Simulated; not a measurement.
SnO2 built on the fluorite prototype: a zone-centre phonon calculation by perturbation theory in a PAW code (PBEsol). Cell and atoms come from a relaxation with PBEsol.

The input:
```yaml
crystal:
  lattice:
    - [0.0, 2.5421658042, 2.5421658042]
    - [2.5421658042, 0.0, 2.5421658042]
    - [2.5421658042, 2.5421658042, 0.0]
  atoms:
    - { symbol: Sn, position: [0.0, 0.0, 0.0] }
    - { symbol: O, position: [0.25, 0.25, 0.25] }
    - { symbol: O, position: [0.75, 0.75, 0.75] }
kpoints:
  mp_grid: { grid: [8, 8, 8] }
hamiltonian:
  xc: pbesol
scf:
  occupations: { method: fixed }
phonons:
  method: dfpt
  dielectric: true
  qpoints: [[0, 0, 0]]
  rigid_motions: translations
```

Command: `dft run input.yaml --threads 2 --pin off --max-ram 2211MiB --backend cpu --events-out ev --progress --plain --runs-dir out`. Wall time 35 s on 2 threads of Arm Neoverse V1, with other jobs on the host; peak host memory 0.67 GiB.

**Question.** Predict the output.

**Answer.** The output, standing remarks left out:
```
Functional definition: PBEsol
Crystal: 3 atoms, lattice volume = 32.858 Å³
Basis set: ecut = 420 eV, 645 PW (Γ)
Bands: 17, of which v1, the nominal top of the filled ones, is band 13 counted from 1 (12 counted from 0)
Symmetry: 48 space group operations
k-points: 95 of 512 (irreducible under 4 space group operations, time reversal used)
preconditioner: auto → none  [insulator: Δε(μ)=0.011 eV  ℏωp=33.0 eV]
SCF 1 converged in 7 iterations: F = -7070.858250 eV  dr2 = 6.09e-12
SCF 1 converged in 4 iterations: F = -7070.863611 eV  dr2 = 3.06e-8
WARN: field response: ε∞ stands inside a basis, on 10×10×10 points; the force constants stand on the 8×8×8 k-mesh, whose period is 10.26 times the interband length at k = (0.0000, 0.0000, 0.0000), direct gap 1.501 eV, under 14 […]
Free energy (F): -7070.858250 eV
Fermi energy:    11.444776 eV
--- Per-component energies (eV) ---
  E_band       = -14.716742
  E_kinetic    = 540.987083
  E_local      = -1191.019060
  E_nonlocal   = 69.323411
  E_hartree    = 645.615047
  E_xc         = -522.542571
  E_vxc        = -281.857404
  E_paw        = -4380.913084
  E_vpaw       = -443.385716
  E_ewald      = -2232.669361
  E_core_change = 0.355416
--- Phonons (Γ-DFPT): 2 representative perturbations + reference, on 95 of 512 k-points ---
  Γ frequencies (cm⁻¹): 0.00 0.00 0.00 307.79 307.79 307.79 516.57 516.57 516.57
  ε∞ (high-frequency dielectric tensor):
        5.842483     0.000000     0.000000
        0.000000     5.842483     0.000000
        0.000000     0.000000     5.842483
  ε⁰ (static dielectric tensor: ions relaxed, cell fixed):
       18.891378     0.000000     0.000000
        0.000000    18.891378     0.000000
        0.000000     0.000000    18.891378
  ε⁰ − ε∞ (ionic part):
       13.048895     0.000000     0.000000
        0.000000    13.048895     0.000000
        0.000000     0.000000    13.048895
  Born effective charges Z* (e; rows j = field, columns β = displacement):
    site 0:
         4.56129    0.00000    0.00000
         0.00000    4.56129    0.00000
         0.00000    0.00000    4.56129
    site 1:
        -2.28065    0.00000    0.00000
         0.00000   -2.28065    0.00000
         0.00000    0.00000   -2.28065
    site 2:
        -2.28065    0.00000    0.00000
         0.00000   -2.28065    0.00000
         0.00000    0.00000   -2.28065
  ε∞ is read to err by 1.6e-2, Z* by 1.6e-2 e
  optical modes at Γ without the LO–TO term, one row a degenerate level:
      ω (cm⁻¹)  modes    IR ((D/Å)²/amu)
        307.79      3            57.1328
        516.57      3             0.0000
  optical modes at Γ + LO–TO along q̂ = [1.0000, 0.0000, 0.0000]:
      ω (cm⁻¹)  modes    IR ((D/Å)²/amu)
        307.79      2            38.0885
        516.57      3             0.0000
        553.46      1            19.0443
  optical modes at Γ + LO–TO along q̂ = [0.0000, 1.0000, 0.0000]: as above
  optical modes at Γ + LO–TO along q̂ = [0.0000, 0.0000, 1.0000]: as above
```
Only the leading digits can be foreseen; the rest is this run's record.

The zone-centre optical frequencies run from 308 to 517 cm⁻¹, none imaginary (the rest of the zone wasn't tested). With the long-range field the highest mode reaches 553 cm⁻¹. By the program's warning the force constants, and with them frequencies and ε⁰, aren't converged on this mesh. ε∞: 5.84 in all directions. With the ions relaxed, ε⁰ is 18.9 in all directions. Born charges, averaged over directions: Sn +4.56, O -2.28 e.

Values at 0 K without nuclear motion; spin polarisation is off, and the phase may be a hypothetical one.

No spin-orbit coupling is included; it can move band edges with weight on the heavy atoms by tenths of an eV.
